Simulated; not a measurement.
The elements of this relaxed trial crystal are hidden behind letters.

```
lattice vectors (Å)
   2.8850    0.0000    0.0000
   0.0000    2.8850    0.0000
   0.0000    0.0000   17.2537
fractional positions
X 0.0000 0.0000 0.7465
X 0.0000 0.0000 0.9114
X 0.0000 0.0000 0.0886
X 0.0000 0.0000 0.2535
X 0.0000 0.0000 0.4180
X 0.0000 0.0000 0.5820
Z 0.5000 0.5000 0.8270
Z 0.5000 0.5000 0.1730
Z 0.5000 0.5000 0.3363
Z 0.5000 0.5000 0.6637
Z 0.5000 0.5000 0.5000
Q 0.5000 0.5000 0.0000
```

Theory: DFT PBE, scalar-relativistic, plane waves, PAW. Settings of the last relaxation (12-atom cell): 420 eV, 14×14×4 k points, Gaussian smearing of 0.10 eV, collinear spin.

| Item | Value |
| --- | --- |
| Space group | P4/mmm (No. 123) |
| Conventional cell | a = 2.885 Å, c = 17.254 Å |
| Volume per atom | 11.97 Å³ |
| Density | 6.45 g/cm³ |
| Energy over the elements | −0.59 eV/atom |
| Gap on the 14×14×4 mesh of the 12-atom cell | 0 eV (a metal) |
| Net moment per atom | 0.00 μB |

Energies are uncorrected and count from the elements' standard states at the same level.

Question: X is a p-block element of period 3, Z is a d-block element of period 4 and Q is a d-block element of period 5. Which elements are they?

Answer: X = Al, Z = Co, Q = Ru, so the formula is Al6Co5Ru. Density times volume gives a mean mass of 6.45 × 11.97/1.6605 = 46.5 u per atom, and this set has 46.5 u. Around Al on its first site lie 8 Co at 2.47–2.49 Å and 6 Al at 2.84–2.89 Å; Co on a site of symmetry 4mm has 8 Al at 2.47–2.51 Å, 5 Co at 2.82–2.89 Å and 1 Ru at 2.98 Å; Ru is surrounded by 8 Al at 2.55 Å, 4 Ru at 2.89 Å and 2 Co at 2.98 Å; 4 more sites not described. Other sets within the hints have nearly the same mass, so mass alone doesn't settle it; this one was computed.

Symmetry constrained the relaxation, so the result can be a saddle point.

Wall-clock times with 12 atoms in the input, where recorded: PBE single point, 30 s; PBE cell relaxation (2 runs), 1.7 to 5.8 min each. They ran on 4 threads of Intel Xeon Platinum 8259CL (Skylake/Cascade Lake). Launch command: `dft run input.yaml --threads 4 --pin off --max-ram 8192MiB --backend cpu --events-out ev --progress --plain --runs-dir out`. Each time covers all that its run computed. The hosts were shared with other jobs. The program was a development build.
